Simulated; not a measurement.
# Cost of a DFT run on Mg2BO3F

```yaml
crystal:
  lattice:
    - [9.33, 0.0, 0.0]
    - [0.0, 3.098, 0.0]
    - [0.0, 0.0, 9.39]
  atoms:
    - { symbol: Mg, position: [0.1341235173, 0.75, 0.9286473821] }
    - { symbol: Mg, position: [0.8658764827, 0.25, 0.0713526179] }
    - { symbol: Mg, position: [0.6341235173, 0.75, 0.5713526179] }
    - { symbol: Mg, position: [0.3658764827, 0.25, 0.4286473821] }
    - { symbol: Mg, position: [0.3987767826, 0.25, 0.8191578966] }
    - { symbol: Mg, position: [0.6012232174, 0.75, 0.1808421034] }
    - { symbol: Mg, position: [0.8987767826, 0.25, 0.6808421034] }
    - { symbol: Mg, position: [0.1012232174, 0.75, 0.3191578966] }
    - { symbol: B, position: [0.1737067295, 0.75, 0.6292041167] }
    - { symbol: B, position: [0.8262932705, 0.25, 0.3707958833] }
    - { symbol: B, position: [0.6737067295, 0.75, 0.8707958833] }
    - { symbol: B, position: [0.3262932705, 0.25, 0.1292041167] }
    - { symbol: O, position: [0.2579325413, 0.75, 0.7512953957] }
    - { symbol: O, position: [0.7420674587, 0.25, 0.2487046043] }
    - { symbol: O, position: [0.7579325413, 0.75, 0.7487046043] }
    - { symbol: O, position: [0.2420674587, 0.25, 0.2512953957] }
    - { symbol: O, position: [0.0287475345, 0.75, 0.6420424698] }
    - { symbol: O, position: [0.9712524655, 0.25, 0.3579575302] }
    - { symbol: O, position: [0.5287475345, 0.75, 0.8579575302] }
    - { symbol: O, position: [0.4712524655, 0.25, 0.1420424698] }
    - { symbol: O, position: [0.2392667278, 0.75, 0.4960118362] }
    - { symbol: O, position: [0.7607332722, 0.25, 0.5039881638] }
    - { symbol: O, position: [0.7392667278, 0.75, 0.0039881638] }
    - { symbol: O, position: [0.2607332722, 0.25, 0.9960118362] }
    - { symbol: F, position: [0.9911126791, 0.25, 0.889395137] }
    - { symbol: F, position: [0.0088873209, 0.75, 0.110604863] }
    - { symbol: F, position: [0.4911126791, 0.25, 0.610604863] }
    - { symbol: F, position: [0.5088873209, 0.75, 0.389395137] }
kpoints:
  mp_grid: { grid: [3, 7, 3] }
scf:
  occupations: { method: fermi_dirac, width: 0.02 }
hamiltonian:
  xc: r2scan
  pseudopotentials: { kind: paw }
output:
  forces: true
  stress: true
  populations: true
  efg:
    quadrupole_moments_barn: { Mg: 0.1994, B: 0.04059, O: -0.02558 }
    contact_densities: true
```

```sh
dft run input.yaml --threads 1 --pin off --max-ram 3072MiB --backend cpu --events-out ev --progress --plain --runs-dir out
```

It runs on 1 thread of Intel Xeon Platinum 8259CL CPU @ 2.50GHz (Skylake/Cascade Lake) (x86_64; 4 cores open to the job, memory cap 3.0 GiB, no GPU), a shared host with a load of 0.2 a core.

(1) Estimate the wall time and the peak memory.

Answers

(1) About 77 s of wall time (77 s of CPU time) and 1.3 GiB. The run holds 192 valence electrons in 124 bands, about 6895 plane waves a k-point and 16 irreducible k-points, and took 8 SCF iterations. Times on a shared host vary by tens of per cent.
